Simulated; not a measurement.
Band gaps on a Γ-centred 6×6×6 mesh, computed with PBE (plane waves, PAW datasets (generated hard set); cutoff 700 eV), no spin polarisation, no spin–orbit coupling.

(1) Which crystal has a gap of 0.21 eV, indirect?
A. Si (diamond, a = 5.470 Å)
B. ZnSe (zinc blende, a = 5.740 Å)
C. YN (rock salt, a = 4.920 Å)
D. TlCl (CsCl, a = 3.900 Å)
E. ZnO (zinc blende, a = 4.620 Å)
F. SrO (rock salt, a = 5.200 Å)

## Answers

(1) C. YN 0.21 eV, indirect; ZnSe 1.14 eV, direct; SrO 3.33 eV, indirect; TlCl 2.20 eV, direct; ZnO 0.65 eV, direct; Si 0.75 eV, indirect.

Model structures, not the usual forms at ambient conditions (metastable or hypothetical): ZnO (zinc blende type). A gap read on the mesh is an upper bound of this method's gap, since the mesh can miss a band edge. The k-mesh is modest, so these values aren't fully converged in k. Spin–orbit coupling is left out; with heavy elements it can shift the gap and split levels by tenths of an eV. Semilocal functionals give gaps that mostly lie well below measured ones.
